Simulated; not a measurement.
# Sb started on a C site in zincblende SiC, 64 atoms, charge −1

Level of theory: DFT, PBEsol, PAW, plane waves.

Command:

```sh
dft run in.yaml --threads 7 --pin off --max-ram 13300MiB --runs-dir r --events-out ev --progress --plain
```

The input less its lattice and atoms:

```yaml
crystal:
  symmetry: { detect: false }
kpoints:
  mp_grid: { grid: [1, 1, 1], shift: [0.25, 0.25, 0.25] }
hamiltonian:
  xc: pbesol
total_charge: -1
scf:
  occupations: { method: fermi_dirac, width: 0.01 }
relax:
  f_tol: 0.03
  max_steps: 80
  escape_saddle: false
  adjacent_minimum: "off"
output:
  forces: true
  eigenvalues: true
  populations: true
  charged_corrections: { epsilon: 9.7 }
```

Start:

```
Si C Sb
1.0
     8.71371    0.00000    0.00000
     0.00000    8.71371    0.00000
     0.00000    0.00000    8.71371
Si C Sb
32 31 1
Cartesian
  0.0237 0.0231 0.0026
  0.0031 0.0018 4.3471
  0.0023 4.3538 0.0062
  0.0298 4.3813 4.3338
  4.3682 8.6772 0.0251
  4.3475 0.0343 4.3311
  4.3520 4.3479 0.0250
  4.3612 4.3425 4.3714
  2.1670 2.1462 8.6823
  2.1444 2.2042 4.3525
  2.1900 6.5299 8.6938
  2.1778 6.5442 4.3394
  6.5722 2.1816 8.6974
  6.5607 2.1524 4.3689
  6.5331 6.5486 8.7033
  6.5254 6.5417 4.3377
  2.1695 8.6894 2.1513
  2.1945 8.6951 6.5676
  2.1947 4.3322 2.1625
  2.1633 4.3479 6.5548
  6.5285 8.6943 2.1840
  6.4998 8.6942 6.5196
  6.4981 4.3670 2.2076
  6.5189 4.3562 6.5581
  8.7108 2.1641 2.1957
  8.7077 2.1590 6.5599
  0.0082 6.5344 2.2047
  0.0381 6.5841 6.5444
  4.3723 2.1673 2.1689
  4.3524 2.2081 6.5633
  4.3521 6.5415 2.1854
  4.3416 6.5066 6.5344
  1.0936 1.0931 1.0427
  1.0563 1.0917 5.4594
  1.0876 5.4695 1.1045
  1.1104 5.4310 5.4934
  5.4481 1.0870 1.0940
  5.4414 1.1011 5.4237
  5.4513 5.4292 1.1048
  3.2902 3.2633 1.0985
  3.3125 3.2518 5.4201
  3.2705 7.6346 1.1274
  3.2452 7.6045 5.4310
  7.6134 3.2669 1.0680
  7.6292 3.2565 5.4155
  7.6071 7.6118 1.0667
  7.6151 7.6099 5.4530
  3.2614 1.1357 3.2535
  3.2802 1.0987 7.6340
  3.2602 5.4521 3.3287
  3.2556 5.4483 7.6013
  7.6022 1.0869 3.2795
  7.5942 1.0642 7.6186
  7.6348 5.4365 3.2762
  7.6188 5.4373 7.5989
  1.0770 3.2417 3.2859
  1.1051 3.2966 7.6443
  1.0811 7.5791 3.2656
  1.1270 7.6240 7.6059
  5.4542 3.2887 3.2491
  5.4515 3.2639 7.6169
  5.4593 7.6017 3.2967
  5.4578 7.6471 7.6560
  5.4505 5.4638 5.4685
```

Steps:

```json
{"step": "start", "energy less the first (eV)": "0.000", "largest force component (eV/Å)": "13.808"}
{"step": "1", "energy less the first (eV)": "-11.086", "largest force component (eV/Å)": "5.768"}
{"step": "2", "energy less the first (eV)": "-15.703", "largest force component (eV/Å)": "1.461"}
{"step": "3", "energy less the first (eV)": "-16.159", "largest force component (eV/Å)": "0.242"}
{"step": "4", "energy less the first (eV)": "-16.168", "largest force component (eV/Å)": "0.175"}
{"step": "5", "energy less the first (eV)": "-16.177", "largest force component (eV/Å)": "0.020"}
{"step": "6", "energy less the first (eV)": "-16.177", "largest force component (eV/Å)": "0.020"}
```

A structure on the way, about -15.70 eV from the start:

```
Si C Sb
1.0
     8.71371    0.00000    0.00000
     0.00000    8.71371    0.00000
     0.00000    0.00000    8.71371
Si C Sb
32 31 1
Direct
  0.00094 0.00107 0.00046
  0.00332 0.00372 0.49641
  0.00317 0.49664 0.00396
  0.00227 0.49784 0.49662
  0.49733 0.00235 0.00373
  0.49704 0.00269 0.49589
  0.49729 0.49649 0.00193
  0.47532 0.47472 0.47564
  0.24883 0.24849 0.99946
  0.24529 0.24715 0.49647
  0.24709 0.75218 0.00240
  0.24828 0.75247 0.49646
  0.75465 0.24647 0.00248
  0.75359 0.24787 0.49762
  0.75320 0.75247 0.00063
  0.77463 0.77425 0.47513
  0.24894 0.99995 0.24918
  0.24697 0.00278 0.75405
  0.24709 0.49541 0.24680
  0.24785 0.49649 0.75296
  0.75261 0.00248 0.24746
  0.75120 0.00104 0.75237
  0.75113 0.49675 0.24948
  0.77502 0.47506 0.77557
  0.00015 0.24883 0.25019
  0.00273 0.24654 0.75428
  0.00294 0.75284 0.24771
  0.00224 0.75359 0.75346
  0.49714 0.24618 0.24702
  0.49740 0.24894 0.75392
  0.49696 0.75168 0.24971
  0.47531 0.77376 0.77437
  0.12494 0.12504 0.12402
  0.12448 0.12519 0.62620
  0.12530 0.62551 0.12611
  0.12596 0.62483 0.62697
  0.62547 0.12522 0.12546
  0.62515 0.12553 0.62440
  0.62549 0.62459 0.12584
  0.37332 0.37228 0.12500
  0.36880 0.36705 0.62536
  0.37314 0.87715 0.12656
  0.36723 0.88215 0.62351
  0.87704 0.37295 0.12531
  0.88311 0.36742 0.62357
  0.87717 0.87672 0.12453
  0.88241 0.88182 0.62608
  0.37201 0.12604 0.37232
  0.37349 0.12526 0.87795
  0.36717 0.62534 0.36952
  0.36778 0.62404 0.88154
  0.87663 0.12501 0.37331
  0.87640 0.12389 0.87683
  0.88251 0.62355 0.36813
  0.88272 0.62539 0.88197
  0.12463 0.37228 0.37327
  0.12560 0.37373 0.87815
  0.12481 0.87616 0.37306
  0.12584 0.87723 0.87728
  0.62613 0.36812 0.36756
  0.62496 0.36762 0.88221
  0.62494 0.88140 0.36930
  0.62640 0.88277 0.88346
  0.62568 0.62442 0.62561
```

End:

```xyz
64
Lattice="8.7137 0.0000 0.0000 0.0000 8.7137 0.0000 0.0000 0.0000 8.7137" Properties=species:S:1:pos:R:3 pbc="T T T"
Si    8.7067    8.7040    8.7080
Si    0.0275    0.0249    4.3431
Si    0.0277    4.3391    0.0288
Si    0.0083    4.3434    4.3474
Si    4.3417    0.0252    0.0290
Si    4.3463    0.0053    4.3477
Si    4.3463    4.3439    0.0094
Si    4.1046    4.1020    4.1061
Si    2.1827    2.1800    8.7074
Si    2.1507    2.1477    4.3443
Si    2.1502    6.5424    0.0263
Si    2.1728    6.5415    4.3460
Si    6.5450    2.1476    0.0260
Si    6.5443    2.1700    4.3456
Si    6.5462    6.5436    0.0034
Si    6.7970    6.7938    4.0976
Si    2.1826    8.7033    2.1840
Si    2.1500    0.0219    6.5464
Si    2.1506    4.3403    2.1520
Si    2.1730    4.3417    6.5456
Si    6.5448    0.0220    2.1514
Si    6.5462    8.7132    6.5474
Si    6.5442    4.3417    2.1739
Si    6.7967    4.0930    6.7981
Si    8.7061    2.1799    2.1838
Si    0.0247    2.1475    6.5463
Si    0.0247    6.5426    2.1512
Si    0.0024    6.5433    6.5475
Si    4.3425    2.1481    2.1518
Si    4.3444    2.1700    6.5456
Si    4.3444    6.5416    2.1743
Si    4.0959    6.7944    6.7979
C     1.0901    1.0873    1.0914
C     1.0913    1.0885    5.4477
C     1.0913    5.4436    1.0926
C     1.0905    5.4453    5.4496
C     5.4461    1.0887    1.0927
C     5.4482    1.0877    5.4495
C     5.4482    5.4458    1.0918
C     3.2639    3.2617    1.0911
C     3.2068    3.2039    5.4582
C     3.2631    7.6275    1.0958
C     3.2070    7.6889    5.4374
C     7.6302    3.2603    1.0956
C     7.6914    3.2043    5.4371
C     7.6311    7.6287    1.0908
C     7.6893    7.6862    5.4613
C     3.2642    1.0870    3.2653
C     3.2628    1.0917    7.6314
C     3.2066    5.4543    3.2081
C     3.2070    5.4336    7.6927
C     7.6301    1.0916    3.2642
C     7.6311    1.0869    7.6324
C     7.6915    5.4332    3.2079
C     7.6890    5.4572    7.6905
C     1.0901    3.2611    3.2653
C     1.0947    3.2604    7.6311
C     1.0945    7.6272    3.2644
C     1.0897    7.6284    7.6327
C     5.4569    3.2041    3.2078
C     5.4358    3.2043    7.6928
C     5.4362    7.6886    3.2085
C     5.4597    7.6866    7.6905
Sb    5.4518    5.4494    5.4536
```

Self-consistency was reached.

Time: 25 s of wall time on 7 threads of a Neoverse-V2 processor, on a host shared with other runs; peak host memory 1.3 GiB.

(1) How much energy did the relaxation gain, and which atom moved most?

The one k point has no symmetry partners, which can distort the end along one axis.

## Answers

(1) 16.18 eV in 6 steps, from a start with small random displacements; atom 32 (Si) moved 0.46 Å, the median atom 0.05 Å (drift of the whole cell removed).
